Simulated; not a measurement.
Theory: DFT PBE, scalar-relativistic, plane waves, PAW. Settings: cutoff 420 eV, Γ-centred meshes spaced at most about 0.3 Å⁻¹, and about 0.25 Å⁻¹ or finer for metals (2π included), Gaussian smearing. No spin polarisation.

Each guess is relaxed in cell and atoms at zero pressure, on a coarse mesh first where it starts far from rest and then on a converged one. The steps can't lower the symmetry of the start, but it can rise. Energies are static (0 K, no zero-point motion).

Two unrelaxed guesses for Al2GaP2:

A.

```
Al Ga P
1.0
    -1.78447    1.78447    6.43354
     1.78447   -1.78447    6.43354
     1.78447    1.78447   -6.43354
Al Ga P
2 1 2
Direct
  0.75000 0.25000 0.50000
  0.25000 0.75000 0.50000
  0.00000 0.00000 0.00000
  0.64799 0.64799 0.00000
  0.35201 0.35201 0.00000
```

B.

```
Al Ga P
1.0
     4.08538    0.00000    0.00000
    -2.04269    3.53804    0.00000
     0.00000    0.00000    5.65015
Al Ga P
2 1 2
Direct
  0.33333 0.66667 0.55686
  0.66667 0.33333 0.44314
  0.00000 0.00000 0.00000
  0.33333 0.66667 0.77232
  0.66667 0.33333 0.22768
```

Problem. Which guess leads to the lower structure, and by how much?

Solution. B ends lower, by 76 meV/atom. A: I4/mmm at 16.4 Å³/atom → I4/mmm (ThCr2Si2 type) at 20.0 Å³/atom; B: P-3m1 at 16.3 Å³/atom → P-3m1 at 20.8 Å³/atom. Counting P atoms around Al and Ga (those within 1.25 times the shortest such distance or 1.15 times the sum of covalent radii; a plus sign parts nearer from farther groups; the shortest distance is added where it is long for a bond), the end of A has Al 4, Ga 8 from 3.3 Å and the end of B has Al 3+1, Ga 6 from 3.2 Å. End of A. Conventional cell: a = 3.945 Å, c = 12.866 Å. Al has 4 P at 2.45 Å, 4 Al at 2.79 Å and 4 Ga at 3.77 Å; Ga has 8 P at 3.30 Å and 8 Al at 3.77 Å (long contacts); P has 4 Al at 2.45 Å and 4 Ga at 3.30 Å. End of B. Conventional cell: a = 3.890 Å, c = 7.933 Å. Around Al lie 3 P at 2.37 Å, 1 P at 2.59 Å and 3 Al at 2.89 Å; Ga is surrounded by 6 P at 3.21 Å (long contacts); around P lie 3 Al at 2.37 Å, 1 Al at 2.59 Å and 3 Ga at 3.21 Å.

Ends held by symmetry can be saddle points. Weakly bound directions are ill-defined at this level, which has no dispersion term (P-3m1, I4/mmm), and this can change margins and order among such cells. In P-3m1, I4/mmm an odd number of electrons in the primitive cell allows no gap without spin; a larger cell or a magnetic state could open one.
